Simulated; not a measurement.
**Charge transition levels of Si started on an O site in monoclinic HfO2 (first site at 0.276, 0.629, 0.510 in fractions of the cell)**

Supercell of 96 atoms (a = 10.192 Å, b = 10.353 Å, c = 10.541 Å, α = 90.00°, β = 99.61°, γ = 90.00°), the single k point (¼, ¼, ¼) without its symmetry partners, the program with PAW and plane waves, without spin–orbit coupling. Each charge state was relaxed with PBEsol; other functionals are single points on PBEsol atoms; where several starts ran, each row takes the lowest. The valence top and gap of the host come from its small cell on a dense mesh, with the band extrema sought between the mesh points, lined up by the mean potential. Energies hold the monopole and alignment terms (assumed dielectric constant 18) and put the Fermi level at the host's valence top.

PBEsol (host gap 3.97 eV):

```csv
charge,energy less that of q = +1 (eV),moment (μB),nearest atoms to the placed atom or the middle of the vacant sites (Å)
+1,0.000,1.0,"O 1.72, O 1.75, O 2.36, Hf 2.50, O 2.68, Hf 2.70"
0,3.709,0 (no spin),"O 1.78, O 1.82, Hf 2.41, Hf 2.43, O 2.63, Hf 2.69"
−1,7.497,1.0,"Hf 2.34, Hf 2.40, O 2.51, Hf 2.54, Hf 2.61, O 2.73"
−2,10.945,0 (no spin),"Hf 2.32, Hf 2.38, Hf 2.47, Hf 2.51, O 2.65, O 2.76"
```

Task: Where do the PBEsol transition levels lie? A level (q/q′) is [E(q′) − E(q)]/(q − q′).

Result: Among the charges computed, from the valence top: (+1/−2) at 3.65 eV. The states 0, −1 are never the lowest among those computed.

HSE06 (host gap 5.67 eV):

| charge | energy less that of q = +1 (eV) | moment (μB) | nearest atoms to the placed atom or the middle of the vacant sites (Å) |
| --- | --- | --- | --- |
| +1 | 0.000 | 1.0 | O 1.72, O 1.75, O 2.36, Hf 2.50, O 2.68, Hf 2.70 |
| 0 | 4.956 | 0 (no spin) | O 1.78, O 1.82, Hf 2.41, Hf 2.43, O 2.63, Hf 2.69 |
| −1 | 9.775 | 1.0 | Hf 2.34, Hf 2.40, O 2.51, Hf 2.54, Hf 2.61, O 2.73 |
| −2 | 14.421 | 0 (no spin) | Hf 2.32, Hf 2.38, Hf 2.47, Hf 2.51, O 2.65, O 2.76 |

Task: Where do the HSE06 transition levels lie? A level (q/q′) is [E(q′) − E(q)]/(q − q′).

Result: Among the charges computed, from the valence top: (+1/−2) at 4.81 eV. The states 0, −1 are never the lowest among those computed.

r²SCAN (host gap 4.58 eV):

```csv
charge,energy less that of q = 0 (eV),moment (μB),nearest atoms to the placed atom or the middle of the vacant sites (Å)
0,0.000,0 (no spin),"O 1.78, O 1.82, Hf 2.41, Hf 2.43, O 2.63, Hf 2.69"
−1,3.919,1.0,"Hf 2.34, Hf 2.40, O 2.51, Hf 2.54, Hf 2.61, O 2.73"
−2,7.787,0 (no spin),"Hf 2.32, Hf 2.38, Hf 2.47, Hf 2.51, O 2.65, O 2.76"
```

Task: Where do the r²SCAN transition levels lie? A level (q/q′) is [E(q′) − E(q)]/(q − q′).

Result: Among the charges computed, from the valence top: (0/−2) at 3.89 eV. The state −1 is never the lowest among those computed.

Task: By HSE06 the formation energies against the elements at the valence top are 7.10 eV (q = +1), 12.06 eV (q = 0), 16.88 eV (q = −1), 21.52 eV (q = −2). Which of these states is stable with the Fermi level 2.83 eV above the valence top?

Result: E(q) + q·E_F gives 9.93 eV (q = +1), 12.06 eV (q = 0), 14.05 eV (q = −1), 15.86 eV (q = −2), so q = +1 (charges beyond the list could lie lower).

Each state relaxed from few starts and may have missed a lower structure; the structure can change with the charge, also beyond the atoms listed.

Silicon is more electropositive than the oxygen it replaces, and the structures reflect this. In the +1 and neutral states it binds to neighbouring oxygen, as an oxidised centre would. In the −1 and −2 states those short contacts are gone and hafnium lies closest, at distances short for Hf–Si bonds, which suggests a reduced, silicide-like atom squeezed into a site sized for oxide. This change of bonding partner probably repays the repulsion between added electrons, giving the negative-U order in which +1 passes directly to −2 high in the gap with both PBEsol and HSE06. The r²SCAN set lacks +1, so its (0/−2) level is not the same transition.

The 9.93 eV cost at a Fermi level of 2.83 eV fits silicon's known preference for the cation site, although oxygen-poor conditions would lower it. Since +1 is the most positive charge computed, its dominance doesn't establish a single donor. Nor is the neutral state firmly excluded, because a spin-polarised triplet could lie lower.

Wall-clock times, where recorded: PBEsol single point (4 runs, 2 to 12 atoms), 1.6 to 7 s each on one NVIDIA GB300 GPU, with 8 threads; r2SCAN single point (7 runs, 2 to 96 atoms), 1.7 to 17 s each on 2 to 8 threads, plus one NVIDIA GB300 GPU for 6 of the runs; PBEsol relaxation (4 runs, 96 atoms), 16 to 40 s each on one NVIDIA GB200 or GB300 GPU, with 8 threads; HSE06 single point (8 runs, 2 to 96 atoms), 3.9 s to 25 min each on 2 to 8 threads, plus one NVIDIA GB200 or GB300 GPU for 7 of the runs. They ran on 2 to 8 threads of Arm Neoverse V2 (where recorded), plus one NVIDIA GB200 or GB300 GPU for 21 of the runs. Launch command of the longest: `dft run in.yaml --threads 8 --pin off --max-ram 76000MiB --runs-dir r --events-out ev --progress --plain --backend cuda --devices 0,`. Each time covers all that its run computed. Some machines were shared with other jobs. The program was a development build.
